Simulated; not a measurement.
The guess for Na₂In₂Sn₃ was made by a generator: random cell by space group and Wyckoff sites (P6mm, No. 183). Its size is a rough estimate.

```cif
data_structure
_symmetry_space_group_name_H-M 'P 1'
_symmetry_Int_Tables_number 1
_cell_length_a 4.8835
_cell_length_b 4.8835
_cell_length_c 8.5281
_cell_angle_alpha 90.000
_cell_angle_beta 90.000
_cell_angle_gamma 120.000
_cell_volume 176.13
loop_
_atom_site_label
_atom_site_type_symbol
_atom_site_fract_x
_atom_site_fract_y
_atom_site_fract_z
_atom_site_occupancy
Na1 Na 0.00000 0.00000 0.29452 1
Na2 Na 0.00000 0.00000 0.75650 1
In1 In 0.33333 0.66667 0.27136 1
In2 In 0.66667 0.33333 0.27136 1
Sn1 Sn 0.50000 0.00000 0.50237 1
Sn2 Sn 0.00000 0.50000 0.50237 1
Sn3 Sn 0.50000 0.50000 0.50237 1
```

Level of theory: DFT PBE, scalar-relativistic, plane waves, PAW. Cutoff 420 eV, Gaussian smearing, Γ-centred meshes. Cell and atoms relax first on a coarse mesh, the cell is then made exact in the group found at 0.06 to 0.08 Å, and last on a converged mesh; the steps can't lower the symmetry of their start. No spin polarisation.

A guess keeps its type if space group and coordination stay and the shape of the cell changes little (axis ratios within about 15 %, angles within 6°); the volume may change.

Question: Does this structure survive the relaxation?

Answer: It doesn't keep its type. The symmetry goes from P6mm (No. 183) to P6/mmm (No. 191). The volume per atom grows by 14.9 %, from 25.2 to 28.9 Å³. The shortest distance goes from 2.42 Å (In–Sn) to 3.05 Å (Na–Na). Counting neighbours within 15 % of an atom's shortest distance, the start has In 3, Na 6/12, Sn 6 and the end In 15, Na 8, Sn 8. In detail, at the end Na has 2 Na at 3.05–3.15 Å, 6 Sn at 3.45 Å and 6 In at 3.86 Å; around In lie 3 In at 3.55 Å, 6 Sn at 3.57 Å and 6 Na at 3.86 Å; Sn has 4 Sn at 3.07 Å, 4 Na at 3.45 Å and 4 In at 3.57 Å.

```
CELL_PARAMETERS angstrom
6.14218 0.00000 0.00000
-3.07109 5.31929 0.00000
0.00000 0.00000 6.19683
ATOMIC_POSITIONS crystal
Na 0.00000 0.00000 0.24599
Na 0.00000 0.00000 0.75401
In 0.33333 0.66667 0.00000
In 0.66667 0.33333 0.00000
Sn 0.50000 0.00000 0.50000
Sn 0.00000 0.50000 0.50000
Sn 0.50000 0.50000 0.50000
```

The last run used a 6×6×6 mesh for its 7-atom cell and Gaussian smearing of 0.10 eV. A structure relaxed within its symmetry needn't be a true minimum. Another cell of the same search, in P-4m2, lies 13 meV/atom lower, so this cell isn't the stable form at this level.

In counts of neighbours, a slash parts the counts of unlike sites.

Time and hardware: 3 of the runs behind this (PBE cell relaxation; inputs of 7 atoms) needed 94 s to 4.5 min of wall time each, on one thread of Arm Neoverse V1. Launch command: `dft run input.yaml --threads 1 --pin off --max-ram 2560MiB --backend cpu --events-out ev --progress --plain --runs-dir out`. The hosts were shared, and the program was a development build.
